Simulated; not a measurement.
Method: DFT PBE, scalar-relativistic, plane waves, PAW. Settings: cutoff 420 eV, Γ-centred meshes spaced at most about 0.3 Å⁻¹, and about 0.25 Å⁻¹ or finer for metals (2π included), Gaussian smearing. No spin polarisation.

All energies are static (0 K, no zero-point motion).

Compare these two cells of YTl4P, each relaxed at this level.

A.

Space group P6/mmm (No. 191). a = 5.683 Å, b = 5.683 Å, c = 5.926 Å, α = 90.00°, β = 90.00°, γ = 120.00°
| atom | site | symmetry | x | y | z |
| --- | --- | --- | --- | --- | --- |
| Y | 1b | 6/mmm | 0.0000 | 0.0000 | 0.5000 |
| Tl | 4h | 3m. | 0.3333 | 0.6667 | 0.7532 |
| P | 1a | 6/mmm | 0.0000 | 0.0000 | 0.0000 |

B.

Space group P6/mmm (No. 191). a = 5.783 Å, b = 5.783 Å, c = 5.955 Å, α = 90.00°, β = 90.00°, γ = 120.00°
```csv
atom,site,symmetry,x,y,z
Y,1b,6/mmm,0.0000,0.0000,0.5000
Tl,2d,-6m2,0.3333,0.6667,0.5000
Tl,2c,-6m2,0.3333,0.6667,0.0000
P,1a,6/mmm,0.0000,0.0000,0.0000
```

Question: Which is lower in energy, and by how much?

Answer: B is lower, by 34 meV/atom. A has space group P6/mmm (No. 191), 27.6 Å³/atom and no gap on its mesh; B has space group P6/mmm (No. 191), 28.7 Å³/atom and no gap. The lower one is the more open, so pressure narrows the difference. In A, around Y lie 2 P at 2.96 Å and 12 Tl at 3.61 Å; Tl has 2 Tl at 2.93–3.00 Å, 3 Tl at 3.28 Å, 3 P at 3.59 Å and 3 Y at 3.61 Å; P is surrounded by 2 Y at 2.96 Å and 12 Tl at 3.59 Å. In B, around Y lie 2 P at 2.98 Å and 6 Tl at 3.34 Å; Tl on its first site is surrounded by 2 Tl at 2.98 Å, 3 Y at 3.34 Å and 3 Tl at 3.34 Å; P has 2 Y at 2.98 Å and 6 Tl at 3.34 Å; 1 more site not described. Both come from invented guesses. The lowest form computed isn't among them: it has space group P1 (No. 1), 28.6 Å³/atom and lies 180 meV/atom below the best shown.

These runs have no spin–orbit coupling, which can matter for Tl. Cells relaxed within their symmetry can be saddle points. Some candidate types were left out of the draw beforehand, so a known form may be missing.
